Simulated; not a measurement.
These are results of DFT PBE, scalar-relativistic, plane waves, PAW, not measurements. All cells share a 420 eV cutoff and Γ-centred k meshes spaced at most about 0.3 Å⁻¹ (about 0.25 or finer for metals, 2π included). Collinear spin in cells that started with moments and kept them past the coarse steps, no spin elsewhere.

Temperature and zero-point effects are left out.

Two relaxed structures of Mg₃NiS₄:

A. (no spin)

```xyz
8
Lattice="-2.5662 2.5662 5.0735 2.5662 -2.5662 5.0735 2.5662 2.5662 -5.0735" Properties=species:S:1:pos:R:3 pbc="T T T"
Mg    0.0000    2.5662    2.5367
Mg    2.5662    0.0000    2.5367
Mg    0.0000    0.0000    5.0735
Ni    0.0000    0.0000    0.0000
S     0.0000    2.5662    0.0000
S     2.5662    0.0000    0.0000
S     0.0000    0.0000    2.3383
S     0.0000    0.0000    7.8087
```

B. (site moments under 0.1 μB)

```xyz
8
Lattice="5.1102 0.0000 0.0000 0.0000 5.1102 0.0000 0.0000 0.0000 5.1102" Properties=species:S:1:pos:R:3 pbc="T T T"
Mg    2.5551    0.0000    0.0000
Mg    0.0000    0.0000    2.5551
Mg    0.0000    2.5551    0.0000
Ni    2.5551    2.5551    2.5551
S     0.0000    2.5551    2.5551
S     2.5551    2.5551    0.0000
S     0.0000    0.0000    0.0000
S     2.5551    0.0000    2.5551
```

Question: Which placement of the atoms is lower in energy, and by how much?

Answer: A is lower, by 8 meV/atom. The two share one framework of sites and differ in which element sits where. A has Mg and Ni ordered on rock salt sites, space group I4/mmm (No. 139), 16.7 Å³/atom and no gap on its mesh; B has Mg and Ni ordered on rock salt sites, space group Pm-3m (No. 221), 16.7 Å³/atom and no gap. Counting S atoms around Mg and Ni (those within 1.25 times the shortest such distance or 1.15 times the sum of covalent radii, 1.27 where that leaves under three; a plus sign parts nearer from farther groups), A has Mg 6, Ni 2+4 and B has Mg 6, Ni 6. In A, Mg on a site of symmetry -4m2 is surrounded by 6 S at 2.54–2.57 Å; Ni has 2 S at 2.34 Å and 4 S at 2.57 Å; around S on a site of symmetry mmm lie 4 Mg at 2.54–2.57 Å and 2 Ni at 2.57 Å; 2 more sites not described. In B, around Mg lie 6 S at 2.56 Å; Ni is surrounded by 6 S at 2.56 Å; S on a site of symmetry 4/mmm has 2 Ni at 2.56 Å and 4 Mg at 2.56 Å; 1 more site not described. Both come from invented guesses.

For metals, differences of a few meV/atom aren't resolved. No Hubbard U is applied to the 3d shell of Ni. Trial moments died out on the coarse mesh in I4/mmm; another magnetic start might hold. With atoms moved at random, I4/mmm came back. Other cells relaxed within their symmetry can be saddle points.

Wall time of the runs with 8 atoms in the input, where recorded: PBE single point, 38 s; PBE cell relaxation (2 runs), 3.6 to 4.3 min each. They ran on one thread of Intel Xeon at 2.5 GHz (Skylake/Cascade Lake). Launch command: `dft run input.yaml --threads 1 --pin off --max-ram 2560MiB --backend cpu --events-out ev --progress --plain --runs-dir out`. This isn't a like-for-like benchmark. The hosts were shared, so the times are rough. The program was a development build.
